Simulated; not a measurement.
# LaSi (FeB type): zero-pressure volume and bulk modulus with RPBE + D4

The task here is to estimate one member of a computed series from the others.

Computed with an electronic-structure code (DFT RPBE + D4, scalar-relativistic, plane waves, PAW, unless a step's input says otherwise).

2 further runs of the same task are left out: 1 that didn't finish, 1 set aside as unsound or not needed.

### The system as given

It takes space group Pnma (No. 62, orthorhombic). Conventional cell: a = 8.381 Å, b = 3.989 Å, c = 6.021 Å, α = 90.00°, β = 90.00°, γ = 90.00°. Around La (site symmetry m) lie 7 Si at 3.13 to 3.27 Å. Si (site symmetry m) has 2 Si at 2.50 Å and 7 La at 3.13 to 3.27 Å as nearest neighbours.

Coordinates:

```xyz
8
Lattice="8.3807 0.0000 0.0000 0.0000 3.9891 0.0000 0.0000 0.0000 6.0208" Properties=species:S:1:pos:R:3 pbc="T T T"
La    6.8799    0.9973    0.6776
La    2.6895    0.9973    2.3328
La    1.5008    2.9919    5.3432
La    5.6912    2.9919    3.6880
Si   -0.2797    0.9973    3.7078
Si    3.9107    0.9973    5.3233
Si    8.6603    2.9919    2.3129
Si    4.4700    2.9919    0.6975
```

At PBE, an earlier run found 1.40 GPa for this cell of 25.161 Å³/atom (4×6×4 mesh), metallic.

The first run:

Contents of input.yaml:

```yaml
crystal:
  lattice:
    - [8.3806775301, 0.0, 0.0]
    - [0.0, 3.9891492741, 0.0]
    - [0.0, 0.0, 6.0207873474]
  atoms:
    - { symbol: La, position: [0.8209187258, 0.25, 0.1125470835] }
    - { symbol: La, position: [0.3209187258, 0.25, 0.3874529165] }
    - { symbol: La, position: [0.1790812742, 0.75, 0.8874529165] }
    - { symbol: La, position: [0.6790812742, 0.75, 0.6125470835] }
    - { symbol: Si, position: [-0.0333710937, 0.25, 0.6158408573] }
    - { symbol: Si, position: [0.4666289063, 0.25, 0.8841591427] }
    - { symbol: Si, position: [1.0333710937, 0.75, 0.3841591427] }
    - { symbol: Si, position: [0.5333710937, 0.75, 0.1158408573] }
basis:
  ecutwfc: 420
  ecutrho_ratio: 4
kpoints:
  mp_grid: { grid: [4, 6, 4] }
hamiltonian:
  xc: rpbe
  dispersion: d4
scf:
  occupations: { method: gaussian, width: 0.05 }
output:
  forces: true
  stress: true
  eigenvalues: true
relax:
  f_tol: 0.02
  max_steps: 40
  cell: { stress_tol: 0.2, fix: [volume] }
```

Launch:

```sh
$ dft run input.yaml --threads 8 --pin off --max-ram 12288MiB --backend cpu --events-out ev --progress --plain --runs-dir out
```

Steps of the session up to this table: At the given cell; Stepping to 25.039 Å³/atom; Stepping to 24.906 Å³/atom; Volume × 0.98 of the new zero; Volume × 1.02 of the new zero; Volume × 0.96 of the new zero; Volume × 1.04 of the new zero.

One table of the session follows, with a row left open; its other results are not shown here.

It belongs to the step «Energy and pressure against volume». 

| volume (Å³/atom) | energy (meV/atom) | pressure (GPa) |
| --- | --- | --- |
| 23.909 | 9.34 | 3.08 |
| 24.407 | ? | ? |
| 24.906 | 0.00 | -0.01 |
| 25.404 | 2.15 | -1.36 |
| 25.902 | 8.31 | -2.58 |

**Question.** Estimate the row for volume (Å³/atom) = 24.407.

Worked estimate for «energy (meV/atom)». A straight line through the neighbours (23.909, 9.34) and (24.906, 0.00) gives 9.34 + (0.00 − 9.34) × (24.407 − 23.909) / (24.906 − 23.909) = 4.67; a parabola fitted to 3 rows on both sides gives 2.40.

The run gave: energy (meV/atom): 2.26; pressure (GPa): 1.47. In «energy (meV/atom)» the line misses by +2.41 and the parabola by +0.14.

Timing: 8 of the runs behind this (inputs of 8 atoms) needed 6 to 41 s of wall time each (median 12 s), on 8 threads of Arm Neoverse V2. For example: PBE fixed-volume relaxation, 41 s. The hosts were shared with other jobs. The program was a development build.
